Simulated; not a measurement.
Molecular dynamics on a 2×2×1 supercell (16 atoms) of In₂SbAs (ordering on zincblende), relaxed with r2SCAN. Forces come from PBEsol: Langevin thermostat and barostat (NPT), 450 K, steps of 1 fs. Classical nuclei, no spin polarisation; a few dozen steps show the first response, not equilibrium. The structure comes from a prototype and may be hypothetical.

```yaml
crystal:
  lattice:
    - [8.9648364749, 0.0, 0.0]
    - [0.0, 8.9648364749, 0.0]
    - [0.0, 0.0, 6.3331214019]
  atoms:
    - { symbol: As, position: [0.0, 0.0, 0.0] }
    - { symbol: In, position: [0.0, 0.25, 0.7668656612] }
    - { symbol: Sb, position: [0.25, 0.25, 0.5] }
    - { symbol: In, position: [0.25, 0.0, 0.2331343388] }
    - { symbol: As, position: [0.0, 0.5, 0.0] }
    - { symbol: In, position: [0.0, 0.75, 0.7668656612] }
    - { symbol: Sb, position: [0.25, 0.75, 0.5] }
    - { symbol: In, position: [0.25, 0.5, 0.2331343388] }
    - { symbol: As, position: [0.5, 0.0, 0.0] }
    - { symbol: In, position: [0.5, 0.25, 0.7668656612] }
    - { symbol: Sb, position: [0.75, 0.25, 0.5] }
    - { symbol: In, position: [0.75, 0.0, 0.2331343388] }
    - { symbol: As, position: [0.5, 0.5, 0.0] }
    - { symbol: In, position: [0.5, 0.75, 0.7668656612] }
    - { symbol: Sb, position: [0.75, 0.75, 0.5] }
    - { symbol: In, position: [0.75, 0.5, 0.2331343388] }
kpoints:
  mp_grid: { grid: [2, 2, 2] }
hamiltonian:
  xc: pbesol
scf:
  occupations: { method: fermi_dirac, width: 0.039 }
md:
  ensemble: npt_langevin
  temperature: 450
  timestep: 1.0
  n_steps: 20
  initial_velocities: maxwell_boltzmann
  seed: 9365
```

Command: `dft run input.yaml --threads 4 --pin off --max-ram 3686MiB --backend cpu --events-out ev --progress --plain --runs-dir out`. Wall time 3.2 min on 4 threads of Arm Neoverse V1 (shared host), load about 0.9 per core; peak host memory 2.1 GiB.

```csv
step,t (fs),T (K),free energy F from step 0 (meV/atom),kinetic energy (meV/atom),pressure (GPa),volume (Å³/atom),largest force (eV/Å)
0,0,422,0.0,54.5,-0.26,31.81,0.03
1,1,416,0.0,53.8,-0.27,31.81,0.05
2,2,444,0.1,57.4,-0.27,31.82,0.09
3,3,442,0.3,57.1,-0.28,31.83,0.13
4,4,460,0.6,59.5,-0.28,31.84,0.17
5,5,468,0.9,60.5,-0.30,31.86,0.21
6,6,477,1.4,61.7,-0.33,31.88,0.25
7,7,463,1.9,59.8,-0.36,31.90,0.29
8,8,484,2.5,62.5,-0.38,31.92,0.33
9,9,502,3.2,64.9,-0.38,31.93,0.37
10,10,484,3.9,62.6,-0.40,31.95,0.41
11,11,534,4.6,69.0,-0.39,31.96,0.45
12,12,521,5.5,67.4,-0.41,31.98,0.49
13,13,505,6.5,65.3,-0.44,32.00,0.53
14,14,505,7.5,65.3,-0.46,32.02,0.58
15,15,472,8.5,61.0,-0.49,32.03,0.62
16,16,443,9.5,57.3,-0.50,32.04,0.66
17,17,442,10.5,57.1,-0.49,32.04,0.70
18,18,449,11.6,58.1,-0.47,32.04,0.75
19,19,446,12.6,57.7,-0.45,32.03,0.80
20,20,466,13.7,60.2,-0.40,32.01,0.84
```

The temperature starts at 422 K, is lowest at step 1 (416 K, 1 fs) and ends at 466 K.

Positions (Å) and forces (eV/Å) at step 20:
```
cell (Å): 8.983 0.000 0.000; 0.000 8.983 0.000; 0.000 0.000 6.346
As  -0.003   0.035  -0.019    -0.078  -0.186  -0.052
In  -0.029   2.270   4.880     0.315   0.166  -0.113
Sb   2.275   2.232   3.187    -0.083  -0.202   0.224
In   2.188  -0.037   1.473     0.303   0.339  -0.087
As   0.039   4.557  -0.032    -0.374  -0.248   0.218
In  -0.001   6.754   4.818    -0.075   0.174   0.055
Sb   2.268   6.797   3.212     0.089  -0.692  -0.288
In   2.242   4.394   1.467    -0.056   0.599   0.268
As   4.460   0.052  -0.060     0.121  -0.298   0.775
In   4.578   2.237   4.885    -0.478   0.306  -0.219
Sb   6.737   2.231   3.186     0.230  -0.027  -0.346
In   6.766  -0.031   1.455    -0.336   0.170  -0.063
As   4.472   4.479   0.012     0.046   0.109  -0.151
In   4.509   6.766   4.928    -0.195  -0.124  -0.080
Sb   6.685   6.775   3.205     0.219  -0.440  -0.330
In   6.698   4.446   1.453     0.354   0.355   0.190
```
